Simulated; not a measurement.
Structure: a free-standing Janus 1T monolayer of SnFBr, at its r2SCAN minimum. The sheet's in-plane cell has a = 4.061 Å, b = 4.061 Å (γ = 120.0°), and its outermost atoms lie 2.45 Å apart along the normal. Sn is surrounded by 3 F at 2.43 Å and 3 Br at 2.97 Å; F is surrounded by 3 Sn at 2.43 Å; Br is surrounded by 3 Sn at 2.97 Å.

```xyz
3
Lattice="4.0614 0.0000 0.0000 -2.0307 3.5173 0.0000 0.0000 0.0000 29.0826" Properties=species:S:1:pos:R:3 pbc="T T F"
Sn    0.0000    0.0000    9.3977
F     0.0000    2.3449   10.0250
Br    2.0307    1.1724    7.5773
```
Periodic in the plane only; c spans the vacuum.

The questions ask for values computed with an electronic-structure code on this geometry. The cell comes from a prototype generator: it can be a known phase or a hypothetical one. No magnetic order is allowed.

Given (12×12×1 mesh): With LDA the valence top lies at K and the conduction bottom at Γ, 2.68 eV higher; the smallest vertical gap, at Γ, is 3.39 eV.

(1) What does PBE give for the gap (12×12×1 mesh)?

(2) Estimate the gap with PBE+SOC on 12×12×1.

(3) What does r2SCAN give for the gap (12×12×1 mesh)?

(4) How does the gap change from LDA to PBE0 (6×6×1)?

(5) Roughly how does the cost of the PBE+SOC run (12×12×1) compare with r2SCAN's (12×12×1)?

Answers

(1) PBE gives an indirect gap of 2.75 eV, from K to Γ; the least direct gap is 3.48 eV at Γ–M (0.60 of the way from Γ). The gap differs by +0.07 eV from LDA's.

(2) With PBE+SOC the valence top lies at K and the conduction bottom at Γ, 2.66 eV higher; the smallest vertical gap, at Γ–M (0.60 of the way from Γ), is 3.26 eV. Spin-orbit coupling itself accounts for -0.09 eV. The gap differs by -0.02 eV from LDA's.

(3) r2SCAN gives an indirect gap of 3.08 eV, from K to Γ; the least direct gap is 3.82 eV at Γ–M (0.60 of the way from Γ). The gap differs by +0.40 eV from LDA's.

(4) With PBE0 the valence top lies at K and the conduction bottom at Γ, 4.34 eV higher; the smallest vertical gap, at Γ–M (0.60 of the way from Γ), is 5.10 eV. The gap differs by +1.66 eV from LDA's.

(5) About 2.1 times as much (4 core-minutes against 110 core-seconds, on 4 threads of Intel(R) Xeon(R) Processor @ 2.50GHz (Skylake/Cascade Lake), with other jobs on the host).

Only the levels marked +SOC include spin-orbit coupling.

The meshes of the hybrids are coarse, so their gaps aren't converged to the digits shown.

For some runs the program warns that the potential is rough where the density is thin, which bears on empty states near the vacuum.
